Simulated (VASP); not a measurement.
# LiF: optical spectrum of independent particles, by functional

LiF, Fm-3m (no. 225), 2 atoms in the cell.

| Functional | ε at zero frequency, electronic | Refractive index at 633 nm | Refractive index at 1064 nm | Direct gap on the mesh (eV) | Time (s) |
|---|---|---|---|---|---|
| PBE | 2.05 | 1.44 | 1.43 | 9.09 | 3.5 |
| LDA | 2.11 | 1.46 | 1.45 | 8.83 | 3.3 |
| PBEsol | 2.08 | 1.45 | 1.44 | 8.92 | 4.2 |
| r2SCAN | 1.93 | 1.39 | 1.39 | 10.27 | 18 |
| SCAN | 1.94 | 1.40 | 1.39 | 10.19 | 15 |

Limits: The 8×8×8 mesh is coarse for a spectrum: peaks stand apart that a denser mesh merges; the pull between electron and hole is left out; the onset follows the functional's gap, which semilocal functionals usually make too small.

## Input of the first row

INCAR:
```
PREC     = Accurate       # precision mode
ENCUT    = 580            # plane-wave cutoff, eV
ISMEAR   = 0              # smearing method
SIGMA    = 0.02           # smearing width, eV
EDIFF    = 1E-7           # SCF threshold, eV
LASPH    = True           # aspherical terms in the spheres
KPAR     = 4            
LWAVE    = True           # write WAVECAR
LCHARG   = False          # write CHGCAR
LOPTICS  = True           # frequency-dependent dielectric function
ALGO     = Normal         # electronic algorithm
NBANDS   = 21             # bands
NEDOS    = 2000           # points of the DOS
CSHIFT   = 0.1          
GGA      = PE             # functional
```

KPOINTS:
```
k-points
0
Gamma
  8 8 8
```

POSCAR:
```
LiF
1.0
    0.0000000000      2.0140000000      2.0140000000
    2.0140000000      0.0000000000      2.0140000000
    2.0140000000      2.0140000000      0.0000000000
F Li
1 1
Direct
    0.5000000000      0.5000000000      0.5000000000
    0.0000000000      0.0000000000      0.0000000000
```

Commands:
```
cat potpaw_PBE.64/F/POTCAR potpaw_PBE.64/Li_sv/POTCAR > POTCAR
mpirun -np 4 vasp_std > vasp.out
```

Changes of the last row against the first:
```
- GGA = PE
+ METAGGA = SCAN
+ LMIXTAU = True
```

VASP 6.6.1 took 3.5 s on 4 cores (Intel Xeon 6975P-C (Granite Rapids)), a shared host.
